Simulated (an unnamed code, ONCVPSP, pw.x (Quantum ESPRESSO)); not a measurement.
## From atom to crystal: ONCV potential for tungsten

ONCVPSP 4.0.1.1 (patched build) input, shortened (lines: element, Z, core and valence counts, functional; n l f; lmax; l rc ep ncon nbas qcut; lloc lpopt rc5 dvloc0; l nproj debl; icmod fcfact rcfact), PBE, scalar-relativistic:

```
  W 74.00   10    5        4      upf
    1    0    2.00
    2    0    2.00
    2    1    6.00
    3    0    2.00
    3    1    6.00
    3    2   10.00
    4    0    2.00
    4    1    6.00
    4    2   10.00
    4    3   14.00
    5    0    2.00
    5    1    6.00
    5    2    4.00
    6    0    1.75
    6    1    0.25
    3
    0    1.55    0.00    4    9    8.40
    1    1.75    0.00    3    6    8.90
    2    2.75    0.00    3    8    5.00
    3    2.95    0.29    5    9    3.80
    4    4    1.00    4.00
    0    2    0.40
    1    2    0.90
    2    2    3.60
    3    2    3.60
    0    0.00    0.00
```

Crystal test: fcc W in pw.x 7.5, no spin, 14³ k-points, Fermi–Dirac smearing 0.01 Ry, cutoffs 70/280 Ry. The reference is all-electron LAPW (unnamed code) with the same functional, mesh and smearing; V0 and B0 come from Birch–Murnaghan fits to the pressures at five volumes. Errors are pseudo minus all-electron; Δ is the rms difference of the E(V) curves that follow from these fits, minima aligned, over ±6 % about the mean V0. Mesh and smearing are coarse, so the numbers serve the comparison and aren't converged zero-temperature values; the lattice is a test structure that the element need not adopt.

| V (Å³/atom) | P all-electron (GPa) | P pseudo (GPa) |
| --- | --- | --- |
| 15.654 | 15.90 | 16.39 |
| 16.066 | 7.42 | 8.00 |
| 16.478 | -0.06 | 0.58 |
| 16.890 | -6.66 | -5.99 |
| 17.302 | -12.47 | -11.78 |

All-electron: a0 = 4.039 Å (V0 = 16.47 Å³/atom), B0 = 280.9 GPa.

Pseudopotential: mean pressure error (GPa): +0.61; a0 (Å): 4.042; a0 error (%): +0.08; B0 error (%): -1.5; Δ (meV/atom): 2.2. The largest radius (2.95 bohr) exceeds half the bond length (2.70 bohr), so the spheres overlap, which is one possible source of error among others.

At the middle volume, how do free energy and pressure move when the wave cutoff is lowered (ecutrho kept at four times it)?

```tsv
cutoff (Ry)	shift of F (meV/atom)	shift of P (GPa)
32	+3389.1	-93.65
42	+722.0	-34.30
56	+38.2	-3.38
```

Input at the middle volume:

```
&control
  calculation='scf', prefix='x', pseudo_dir='./', outdir='./tmp', tstress=.true., disk_io='low'
/
&system
  ibrav=0, nat=1, ntyp=1, ecutwfc=70, ecutrho=280, nbnd=15,
  occupations='smearing', smearing='fd', degauss=0.01
/
&electrons
  conv_thr=1e-09, mixing_beta=0.4, electron_maxstep=70
/
ATOMIC_SPECIES
W 1.0 W.UPF
CELL_PARAMETERS angstrom
  0.00000000 2.01972156 2.01972156
  2.01972156 0.00000000 2.01972156
  2.01972156 2.01972156 0.00000000
ATOMIC_POSITIONS crystal
W 0.0000 0.0000 0.0000
K_POINTS automatic
14 14 14 0 0 0
```

```bash
pw.x < W.scf.in > W.scf.out
```

Lines of the output:

```
Message from routine setup:
     using ibrav=0 with symmetry is DISCOURAGED, use correct ibrav instead
     lattice parameter (alat)  =       5.3977  a.u.
     unit-cell volume          =     111.1991 (a.u.)^3
     number of electrons       =        14.00
     number of Kohn-Sham states=           15
     kinetic-energy cutoff     =      70.0000  Ry
     charge density cutoff     =     280.0000  Ry
     scf convergence threshold =      1.0E-09
     Exchange-correlation= PBE
     number of k points=   104  Fermi-Dirac smearing, width (Ry)=  0.0100
     iteration #  1     ecut=    70.00 Ry     beta= 0.40
     total energy              =    -135.69864739 Ry
     estimated scf accuracy    <       0.04028695 Ry
     iteration #  2     ecut=    70.00 Ry     beta= 0.40
     total energy              =    -135.69814708 Ry
     estimated scf accuracy    <       0.00695148 Ry
     iteration #  3     ecut=    70.00 Ry     beta= 0.40
     total energy              =    -135.69898590 Ry
     estimated scf accuracy    <       0.00027662 Ry
     iteration #  4     ecut=    70.00 Ry     beta= 0.40
     total energy              =    -135.69900139 Ry
     estimated scf accuracy    <       0.00000474 Ry
     iteration #  5     ecut=    70.00 Ry     beta= 0.40
     total energy              =    -135.69900259 Ry
     estimated scf accuracy    <       0.00000046 Ry
     iteration #  6     ecut=    70.00 Ry     beta= 0.40
     total energy              =    -135.69900268 Ry
     estimated scf accuracy    <       0.00000001 Ry
     iteration #  7     ecut=    70.00 Ry     beta= 0.40
     total energy              =    -135.69900268 Ry
     estimated scf accuracy    <          1.2E-09 Ry
     iteration #  8     ecut=    70.00 Ry     beta= 0.40
     the Fermi energy is    21.3735 ev
!    total energy              =    -135.69900268 Ry
     estimated scf accuracy    <          2.8E-11 Ry
     smearing contrib. (-TS)   =      -0.00526251 Ry
     The total energy is F=E-TS. E is the sum of the following terms:
     one-electron contribution =     -18.68591250 Ry
     hartree contribution      =      15.89840079 Ry
     xc contribution           =     -15.18304913 Ry
     ewald contribution        =    -117.72317934 Ry
     convergence has been achieved in   8 iterations
          total   stress  (Ry/bohr**3)                   (kbar)     P=        5.84
```

The run at the middle volume (104 k-points, 8 iterations) took about 14 s on one core of a shared host (Intel(R) Xeon(R) 6975P-C, 192 threads, 756 GiB, load 58).
